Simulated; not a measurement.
## Is Zn-Re-Zn stack of (100) layers a stable metal?

Question: is the lattice of Zn-Re-Zn stack of (100) layers stable, and if so, what are its coupling constant and resistivity?

Program: an electronic-structure code. Level of theory: DFT PBE, scalar-relativistic, plane waves, PAW. Results are calculated unless marked as measured.

## Step 1: The structure

The cell holds 3 atoms: 2 Zn and 1 Re. Its edges and angles: a = 2.750 Å, b = 2.750 Å, c = 14.889 Å, α = 90.0°, β = 90.0°, γ = 90.0°. Vacuum lies along c.

## Step 2: Relaxation

The structure is brought to rest under this functional.

Contents of input.yaml:

```yaml
crystal:
  lattice:
    - [2.74983, 0.0, 0.0]
    - [0.0, 2.74983, 0.0]
    - [0.0, 0.0, 14.88884]
  atoms:
    - { symbol: Zn, position: [0.0, 0.0, 0.36940419] }
    - { symbol: Re, position: [0.5, 0.5, 0.5] }
    - { symbol: Zn, position: [0.0, 0.0, 0.63059581] }
  periodic: [true, true, false]
kpoints:
  mp_grid: { grid: [10, 10, 1] }
hamiltonian:
  xc: pbe
scf:
  occupations: { method: gaussian, width: 0.1 }
output:
  forces: true
  stress: true
  eigenvalues: true
relax:
  adjacent_minimum: "off"
  f_tol: 0.005
  max_steps: 80
  cell: { stress_2d_tol: 0.02 }
```

On the command line:

```bash
$ dft run input.yaml --threads 8 --pin off --max-ram 16384MiB --backend cpu --events-out ev --progress --plain --runs-dir out
```

Numbers of over 12 decimals in the logs are rounded to 6 here.

The log of the run:

```text
Warning: crystal.periodic: the lattice vector that does not repeat stood 0.000° off the slab's normal, 14.889 Å along it as the deck builds it. The run solves the slab on a vector along the normal, 31.578 Å long, with every atom where it was (on the deck's vector they left 11.00 Å outside them, and the widest stretch free of ions among them is 1.94 Å). A fractional position that the run reports is one of the run's ce [...]
crystal.periodic: the lattice vector that does not repeat stood 0.000° off the slab's normal, 14.889 Å along it as the deck builds it. The run solves the slab on a vector along the normal, 31.578 Å long, with every atom where it was (on the deck's vector they left 11.00 Å outside them, and the widest stretch free of ions among them is 1.94 Å). A fractional position that the run reports is one of the run's cell, which [...]
Engine: dft, aarch64-unknown-linux-gnu
Pseudopotentials: kind: paw
Pseudopotential: Zn, paw, valence charge 12, recommended cutoff 420 eV (normal), Zn.paw
Pseudopotential: Re, paw, valence charge 15, recommended cutoff 420 eV (normal), Re.paw
Functional definition: PBE
  parameter kappa = 0.804
  parameter beta = 0.066725
  exchange = pbe_x(kappa = kappa, mu = beta*pi^2/3)
  correlation = pbe_c(beta = beta)
Crystal: 3 atoms, lattice volume = 238.777 Å³
Basis set: ecut = 420 eV, 4773 PW (Γ), exchange–correlation on 40×40×432 points (8 copies of the dense FFT grid, shifted against one another)
Bands: 24, of which v1, the nominal top of the filled ones, is band 20 counted from 1 (19 counted from 0)
Symmetry: 16 space group operations
Space group: P4/mmm (ITA 123), of the structure as read, at distance tolerance 6.2e-5 Å
k-points: 21 of 100
Non-local potential: Zn, projectors of the file, l = 0: 2, l = 1: 2, l = 2: 3, l = 3: 1
Non-local potential: Re, projectors of the file, l = 0: 3, l = 1: 2, l = 2: 2, l = 3: 1
PAW form: soft (Blöchl's): semilocal exchange-correlation on the pseudo side does not see the compensation charge
PAW one-centre angular grid: Zn, 590 points (default); XC on 64 Gauss nodes
PAW one-centre angular grid: Re, 590 points (default); XC on 64 Gauss nodes
Initial density: superposition of atomic densities (neutral atoms: chi_scale 0, normalization atom), corrected by the library's trained network
Initial wavefunctions: pseudopotential atomic-orbital guess
Functional: x = pbe(κ = 0.804, μ = 0.219515), c = pbe(β = 0.066725)
SCF iter   1: F=—  HF=-17504.260273 eV  |F-HF|=—  |Δ(HF+E_count)|=         —  Δρ=2.52e-3  dr2=6.16e-2  ethr=1.77e-3  ⟨swp⟩=16.2  Hψ=4585  notcnv=0
preconditioner: auto → LDOS  [metal: Δε(μ)=0.044 eV  Ē_g=8.131 eV  σ=0.100 eV  W_gap=0.24  n_scr=20 (ndim 8)  ℏωp=13.4 eV  f_vac=0.746  D(μ)=4.51/eV (n_scr^D=18)  β→1.0]
SCF iter   2: F=—  HF=-17504.261598 eV  |F-HF|=—  |Δ(HF+E_count)|=   1.33e-3  Δρ=1.09e-3  dr2=2.41e-3  ethr=1.58e-4  ⟨swp⟩=3.0  Hψ=1224  notcnv=0  defer=2
SCF iter   3: F=—  HF=-17504.261953 eV  |F-HF|=—  |Δ(HF+E_count)|=   3.55e-4  Δρ=7.10e-4  dr2=2.31e-3  ethr=6.17e-6  ⟨swp⟩=3.2  Hψ=1291  notcnv=0  defer=2
SCF iter   4: F=—  HF=-17504.261802 eV  |F-HF|=—  |Δ(HF+E_count)|=   1.52e-4  Δρ=4.60e-4  dr2=3.75e-4  ethr=5.93e-6  ⟨swp⟩=2.6  Hψ=852  notcnv=0  defer=2
SCF iter   5: F=—  HF=-17504.261651 eV  |F-HF|=—  |Δ(HF+E_count)|=   1.51e-4  Δρ=1.36e-4  dr2=3.13e-5  ethr=9.63e-7  ⟨swp⟩=3.4  Hψ=1190  notcnv=0  defer=2
SCF iter   6: F=—  HF=-17504.261679 eV  |F-HF|=—  |Δ(HF+E_count)|=   2.82e-5  Δρ=2.74e-5  dr2=2.44e-6  ethr=8.03e-8  ⟨swp⟩=3.0  Hψ=1052  notcnv=0  defer=2
SCF iter   7: F=—  HF=-17504.261680 eV  |F-HF|=—  |Δ(HF+E_count)|=   1.08e-6  Δρ=8.21e-6  dr2=1.67e-7  ethr=6.25e-9  ⟨swp⟩=3.3  Hψ=1059  notcnv=0  defer=2
SCF iter   8: F=-17504.261681 eV  HF=-17504.261681 eV  |F-HF|=4.71e-8  |Δ(HF+E_count)|=   4.82e-7  Δρ=2.44e-6  dr2=1.77e-8  ethr=2.56e-10  ⟨swp⟩=13.4  Hψ=3525  notcnv=0
SCF 1 converged in 8 iterations: F = -17504.261681 eV  dr2 = 1.77e-8
  greatest PAW one-centre occupation: 1.000 electrons in one spin orbital (limit 2), on the Re atom at site 1 (counted from 0), in its partial waves of l = 0
relax step   1: F+E_penalty+E_count = -17504.26168062 eV  Δ(F+E_penalty+E_count) = +0.000e0 eV  max|allowed force component| = 1.033e-1 eV/Å  Δτ_max = 0.0000 Å  P = -6.283 N/m  Ω = 238.777 Å³  fix = [c, alpha, beta]  reactions: c -0.000 N/m  (8 SCF iters, dr2 threshold 1.00e-7 eV, accepted)
Crystal: 3 atoms, lattice volume = 222.578 Å³
Basis set: ecut = 420 eV, 4365 PW (Γ), exchange–correlation on 40×40×432 points (8 copies of the dense FFT grid, shifted against one another)
Initial density: handed on by an earlier stage of this run
Initial wavefunctions: those handed on with the density
iter 1 solved again at ethr=8.28e-5 eV; its pass at ethr=3.10e-3 eV (dr2=3.23e-2 eV) is discarded
SCF iter   1: F=—  HF=-17504.395459 eV  |F-HF|=—  |Δ(HF+E_count)|=         —  Δρ=3.31e-3  dr2=3.43e-2  ethr=8.28e-5  ⟨swp⟩=3.3  Hψ=4532  notcnv=0
preconditioner: auto → LDOS  [metal: Δε(μ)=0.041 eV  Ē_g=8.384 eV  σ=0.100 eV  W_gap=0.22  n_scr=20 (ndim 8)  ℏωp=13.9 eV  f_vac=0.745  D(μ)=3.17/eV (n_scr^D=16)  β→1.0]
SCF iter   2: F=—  HF=-17504.396142 eV  |F-HF|=—  |Δ(HF+E_count)|=   6.83e-4  Δρ=3.98e-3  dr2=1.87e-2  ethr=8.28e-5  ⟨swp⟩=2.7  Hψ=1043  notcnv=0
SCF iter   3: F=—  HF=-17504.388275 eV  |F-HF|=—  |Δ(HF+E_count)|=   7.87e-3  Δρ=5.26e-4  dr2=7.33e-4  ethr=4.80e-5  ⟨swp⟩=2.9  Hψ=1344  notcnv=0  defer=3
SCF iter   4: F=—  HF=-17504.388470 eV  |F-HF|=—  |Δ(HF+E_count)|=   1.94e-4  Δρ=2.45e-4  dr2=9.87e-5  ethr=1.88e-6  ⟨swp⟩=3.3  Hψ=1114  notcnv=0  defer=3
SCF iter   5: F=—  HF=-17504.388595 eV  |F-HF|=—  |Δ(HF+E_count)|=   1.25e-4  Δρ=7.55e-5  dr2=3.92e-6  ethr=2.53e-7  ⟨swp⟩=3.2  Hψ=1066  notcnv=0  defer=3
SCF iter   6: F=—  HF=-17504.388611 eV  |F-HF|=—  |Δ(HF+E_count)|=   1.64e-5  Δρ=2.16e-5  dr2=3.89e-7  ethr=1.01e-8  ⟨swp⟩=3.7  Hψ=1284  notcnv=0  defer=3
iter 7 did not close the SCF: its close was put off until two iterations running show no level that it waits for move by more than its bar (scf_convergence_deferred on its scf_iter line)
SCF iter   7: F=-17504.388614 eV  HF=-17504.388614 eV  |F-HF|=1.35e-7  |Δ(HF+E_count)|=   2.95e-6  Δρ=5.08e-6  dr2=8.26e-8  ethr=7.69e-10  ⟨swp⟩=13.5  Hψ=3467  notcnv=0
iter 8 did not close the SCF: its close was put off until two iterations running show no level that it waits for move by more than its bar (scf_convergence_deferred on its scf_iter line)
SCF iter   8: F=-17504.388614 eV  HF=-17504.388614 eV  |F-HF|=2.34e-8  |Δ(HF+E_count)|=   1.78e-7  Δρ=1.40e-6  dr2=2.50e-9  ethr=2.12e-10  ⟨swp⟩=4.1  Hψ=2262  notcnv=0
[...]
SCF iter   2: F=—  HF=-17504.432265 eV  |F-HF|=—  |Δ(HF+E_count)|=   1.11e-3  Δρ=1.47e-3  dr2=4.56e-3  ethr=6.14e-5  ⟨swp⟩=2.5  Hψ=860  notcnv=0
SCF iter   3: F=—  HF=-17504.432681 eV  |F-HF|=—  |Δ(HF+E_count)|=   4.16e-4  Δρ=1.40e-3  dr2=2.50e-3  ethr=1.17e-5  ⟨swp⟩=3.1  Hψ=1208  notcnv=0
SCF iter   4: F=—  HF=-17504.431424 eV  |F-HF|=—  |Δ(HF+E_count)|=   1.26e-3  Δρ=2.22e-4  dr2=9.01e-5  ethr=6.41e-6  ⟨swp⟩=2.9  Hψ=1059  notcnv=0
SCF iter   5: F=—  HF=-17504.431488 eV  |F-HF|=—  |Δ(HF+E_count)|=   6.31e-5  Δρ=6.87e-5  dr2=6.30e-6  ethr=2.31e-7  ⟨swp⟩=3.5  Hψ=1277  notcnv=0  defer=2
SCF iter   6: F=-17504.431500 eV  HF=-17504.431498 eV  |F-HF|=1.59e-6  |Δ(HF+E_count)|=   1.07e-5  Δρ=1.77e-5  dr2=2.67e-7  ethr=7.69e-10  ⟨swp⟩=12.7  Hψ=4307  notcnv=0
SCF 3 converged in 6 iterations: F = -17504.431500 eV  dr2 = 2.67e-7
relax step   3: F+E_penalty+E_count = -17504.43149980 eV  Δ(F+E_penalty+E_count) = -4.289e-2 eV  max|allowed force component| = 3.118e-1 eV/Å  Δτ_max = 0.0726 Å  P = +1.504 N/m  Ω = 214.641 Å³  energy of the carried Pulay correction = +3.774e-3 eV  fix = [c, alpha, beta]  reactions: c +0.000 N/m  (6 SCF iters, dr2 threshold 3.00e-7 eV, accepted)
[...]
relax step   4: F+E_penalty+E_count = -17504.45661519 eV  Δ(F+E_penalty+E_count) = -2.512e-2 eV  max|allowed force component| = 2.116e-2 eV/Å  Δτ_max = 0.0850 Å  P = -0.385 N/m  Ω = 212.727 Å³  energy of the carried Pulay correction = +4.091e-3 eV  fix = [c, alpha, beta]  reactions: c -0.000 N/m  (8 SCF iters, dr2 threshold 3.00e-7 eV, accepted)
[...]
relax step   5: F+E_penalty+E_count = -17504.45808903 eV  Δ(F+E_penalty+E_count) = -1.474e-3 eV  max|allowed force component| = 6.043e-3 eV/Å  Δτ_max = 0.0192 Å  P = -0.065 N/m  Ω = 211.171 Å³  energy of the carried Pulay correction = +4.350e-3 eV  fix = [c, alpha, beta]  reactions: c -0.000 N/m  (6 SCF iters, dr2 threshold 1.92e-7 eV, accepted)
[...]
relax step   6: F+E_penalty+E_count = -17504.45821827 eV  Δ(F+E_penalty+E_count) = -1.292e-4 eV  max|allowed force component| = 3.861e-4 eV/Å  Δτ_max = 0.0056 Å  P = +0.006 N/m  Ω = 210.759 Å³  energy of the carried Pulay correction = +4.419e-3 eV  fix = [c, alpha, beta]  reactions: c +0.000 N/m  (7 SCF iters, dr2 threshold 5.51e-9 eV, accepted)
Basis set: ecut = 420 eV, 4149 PW (Γ), exchange–correlation on 36×36×432 points (8 copies of the dense FFT grid, shifted against one another)
Initial wavefunctions: pseudopotential atomic-orbital guess (no wavefunctions were taken with the density)
iter 1 solved again at ethr=2.08e-7 eV; its pass at ethr=3.10e-3 eV (dr2=8.12e-5 eV) is discarded
SCF iter   1: F=—  HF=-17504.454171 eV  |F-HF|=—  |Δ(HF+E_count)|=         —  Δρ=1.70e-4  dr2=1.13e-5  ethr=2.08e-7  ⟨swp⟩=6.7  Hψ=7556  notcnv=0
preconditioner: auto → LDOS  [metal: Δε(μ)=0.036 eV  Ē_g=8.480 eV  σ=0.100 eV  W_gap=0.20  n_scr=20 (ndim 8)  ℏωp=14.2 eV  f_vac=0.734  D(μ)=4.16/eV (n_scr^D=18)  β→1.0]
SCF iter   2: F=—  HF=-17504.454239 eV  |F-HF|=—  |Δ(HF+E_count)|=   6.72e-5  Δρ=2.11e-4  dr2=6.98e-5  ethr=2.89e-8  ⟨swp⟩=3.4  Hψ=1260  notcnv=0
SCF iter   3: F=—  HF=-17504.454228 eV  |F-HF|=—  |Δ(HF+E_count)|=   1.08e-5  Δρ=1.65e-4  dr2=3.15e-5  ethr=2.89e-8  ⟨swp⟩=4.4  Hψ=1372  notcnv=0
SCF iter   4: F=—  HF=-17504.454211 eV  |F-HF|=—  |Δ(HF+E_count)|=   1.72e-5  Δρ=4.38e-5  dr2=2.28e-6  ethr=2.89e-8  ⟨swp⟩=2.7  Hψ=904  notcnv=0
SCF iter   5: F=—  HF=-17504.454310 eV  |F-HF|=—  |Δ(HF+E_count)|=   9.92e-5  Δρ=1.13e-5  dr2=4.19e-7  ethr=5.85e-9  ⟨swp⟩=3.3  Hψ=1109  notcnv=0
SCF iter   6: F=—  HF=-17504.454310 eV  |F-HF|=—  |Δ(HF+E_count)|=   8.61e-8  Δρ=2.19e-6  dr2=1.02e-8  ethr=1.08e-9  ⟨swp⟩=3.0  Hψ=982  notcnv=0
SCF iter   7: F=—  HF=-17504.454310 eV  |F-HF|=—  |Δ(HF+E_count)|=   2.80e-8  Δρ=5.19e-7  dr2=6.85e-10  ethr=2.62e-11  ⟨swp⟩=3.6  Hψ=1275  notcnv=0
SCF iter   8: F=—  HF=-17504.454310 eV  |F-HF|=—  |Δ(HF+E_count)|=   3.27e-9  Δρ=2.09e-7  dr2=4.40e-11  ethr=1.76e-12  ⟨swp⟩=2.9  Hψ=961  notcnv=0
SCF iter   9: F=—  HF=-17504.454310 eV  |F-HF|=—  |Δ(HF+E_count)|=   3.53e-9  Δρ=6.05e-8  dr2=2.52e-12  ethr=1.00e-12  ⟨swp⟩=2.0  Hψ=676  notcnv=0
SCF iter  10: F=-17504.454310 eV  HF=-17504.454310 eV  |F-HF|=1.75e-10  |Δ(HF+E_count)|=   1.27e-9  Δρ=2.54e-8  dr2=8.23e-13  ethr=1.00e-12  ⟨swp⟩=12.9  Hψ=4006  notcnv=0
SCF 7 converged in 10 iterations: F = -17504.454310 eV  dr2 = 8.23e-13
relax step   7: F+E_penalty+E_count = -17504.45430988 eV  Δ(F+E_penalty+E_count) = +3.908e-3 eV  max|allowed force component| = 5.817e-4 eV/Å  Δτ_max = 0.0000 Å  P = -0.010 N/m  Ω = 210.759 Å³  fix = [c, alpha, beta]  reactions: c -0.000 N/m  stress off target by 1.04e-2 N/m on what of the cell is left free  SCF on the basis re-selected at this cell (its energy is not comparable with the rows above)  (10 SCF iters)
basis re-selected at this cell: Δ(F+E_penalty+E_count) = +3.908e-3 eV, ΔP = -0.016 N/m vs the last step (what re-selecting the basis moved, of the pressure what is left beyond the Pulay correction that the steps carried, after the strain that the cell walked since its last selection, with what the two solves' SCF thresholds leave and, on support functions, any second-order correction that the steps lacked; it is no measure of the basis error at this ecutwfc). The dense FFT grid was sized anew with the basis: this SCF ran on 18×18×216 points, the steps before it on 20×20×216, so part of this shift can come from that change (see relax.cell in the input reference). [rest of the remark cut]
SCF converged after 10 iterations
Free energy (F): -17504.454310 eV
Harris-Foulkes:  -17504.454310 eV  (|F-HF|=1.75e-10)
Internal energy: -17504.433523 eV  (E = F + TS)
E sigma→0 (E₀):  -17504.443917 eV
Entropy (-TS):   -0.020787 eV (-6.929 meV/atom)
Fermi energy:    -4.653489 eV
--- Per-component energies (eV) ---
  E_band       = -782.213449
  E_kinetic    = 801.442443
  E_local      = -125374.373944  (includes V_loc(G=0)·N_el)
  E_nonlocal   = 1272.735070
  E_hartree    = 61926.606376
  E_xc         = -677.270014
  E_vxc        = -406.529641  (∫ρ·V_xc dr)
  E_paw        = -12309.921272  (= ΣΔE_a)
  E_vpaw       = -928.699400  (= ΣTr[D̂ρ^β])
  E_aug_tail   = -0.000837  (compensation charges beyond the density's cutoff)
  E_ewald      = 56856.348655
  E_smearing   = -0.020787  (= −TS)
  E_closure    = -0.000000  (closes the sum)
  Σ components = -17504.454310   (vs F -17504.454310, Δ=0.00e0)
--- Forces (eV/Å), atoms counted from 1 ---
  atom   1  Zn    -0.00000000     0.00000000    -0.00058174
  atom   2  Re    -0.00000000    -0.00000000     0.00000000
  atom   3  Zn     0.00000000    -0.00000000     0.00058174
  max |Σ_I F_I| component: 3.16e-30 eV/Å
--- 2D stress c σ (N/m, compression-positive) ---
       -0.010350       0.000000       0.000000
        0.000000      -0.010350      -0.000000
        0.000000      -0.000000      -0.000000
  P = ½ c Tr σ = -0.0104 N/m
--- Band table (eV; the first three rows and the last of 21) ---
  k-point 0: bands = [... 16 lower, -10.0045, -9.7430, -6.4417, -5.4345, -3.4569, -3.4569, -1.2722, -0.6407]
  k-point 1: bands = [... 16 lower, -9.8477, -9.3982, -6.2197, -5.6914, -3.3946, -3.3531, -1.7270, -0.4365]
  k-point 2: bands = [... 16 lower, -9.5487, -8.2376, -6.3536, -5.6041, -3.2286, -2.8422, -2.7461, 0.1608]
  k-point 20: bands = [... 16 lower, -7.8103, -4.6528, -2.6720, -2.6720, -0.4000, -0.0565, -0.0565, 1.3126]
--- Relaxed structure (6 steps of the walk, 6 accepted, 1 SCFs on fresh bases) ---
  F+E_penalty+E_count = -17504.45430988 eV   max|allowed force component| = 5.817e-4 eV/Å   (the final SCF, on the basis selected at the relaxed cell)
  cell:  # Å, volume = 210.7591 Å³
    - [2.583468, 0, 0]
    - [0, 2.583468, 0]
    - [0, 0, 31.577680]
  atoms:
    - { symbol: Zn, position: [0, 0, 0.167564] }
    - { symbol: Re, position: [0.5, 0.5, 0.235749] }
    - { symbol: Zn, position: [0, 0, 0.303935] }
```

Wall time 8.4 s (8 threads of Arm Neoverse V2, shared host); peak memory 0.74 GiB; 59 s of CPU time.

Relaxation path:

| step | energy less that of the first step (eV) | largest force component (eV/Å) | volume (Å³) |
| --- | --- | --- | --- |
| 1 | 0.0000 | 0.1033 | 238.78 |
| 2 | -0.1269 | 0.3745 | 222.58 |
| 3 | -0.1698 | 0.3118 | 214.64 |
| 4 | -0.1949 | 0.0212 | 212.73 |
| 5 | -0.1964 | 0.0060 | 211.17 |
| 6 | -0.1965 | 0.0004 | 210.76 |
| 7* | -0.1926 | 0.0006 | 210.76 |

Relaxation steps marked * repeat the geometry before them on a plane-wave basis chosen anew for their cell, so energy and pressure can jump there.

Forces are held to the 16 operations that the run works with; a distortion that breaks them can't arise in this run.

```csv
cell as run,before,after,change
a (Å),2.750,2.583,-6.0 %
b (Å),2.750,2.583,-6.0 %
```

The atoms that moved most (Å, along periodic axes as changes of fractional coordinates times the final cell, across vacuum about the mean position):

```
atom     dx     dy      dz  length
 Zn3  0.000  0.000   0.209   0.209
 Zn1  0.000  0.000  -0.209   0.209
```

Final coordinates:

```cif
data_structure
_symmetry_space_group_name_H-M 'P 1'
_symmetry_Int_Tables_number 1
_cell_length_a 2.5835
_cell_length_b 2.5835
_cell_length_c 31.5777
_cell_angle_alpha 90.000
_cell_angle_beta 90.000
_cell_angle_gamma 90.000
_cell_volume 210.76
loop_
_atom_site_label
_atom_site_type_symbol
_atom_site_fract_x
_atom_site_fract_y
_atom_site_fract_z
_atom_site_occupancy
Zn1 Zn 0.00000 0.00000 0.16756 1
Re2 Re 0.50000 0.50000 0.23575 1
Zn3 Zn 0.00000 0.00000 0.30394 1
```

This step gave:

| Property | Result |
| --- | --- |
| metallic on mesh | yes |
| gap on the k-mesh | 0 eV |

The relaxation ends with a largest force component of 5.8e-4 eV/Å.

[end of part 1 of 3]

[Logs are printed without paths, hosts, clocks, repeated set-up lines and the standing remarks that a program may print on its own settings, such as how far it seeks lower states.]

[Hosts, paths, dates, database ids (printed as entryN), source tags and the programs' standing remarks are cut or masked in the printed files.]
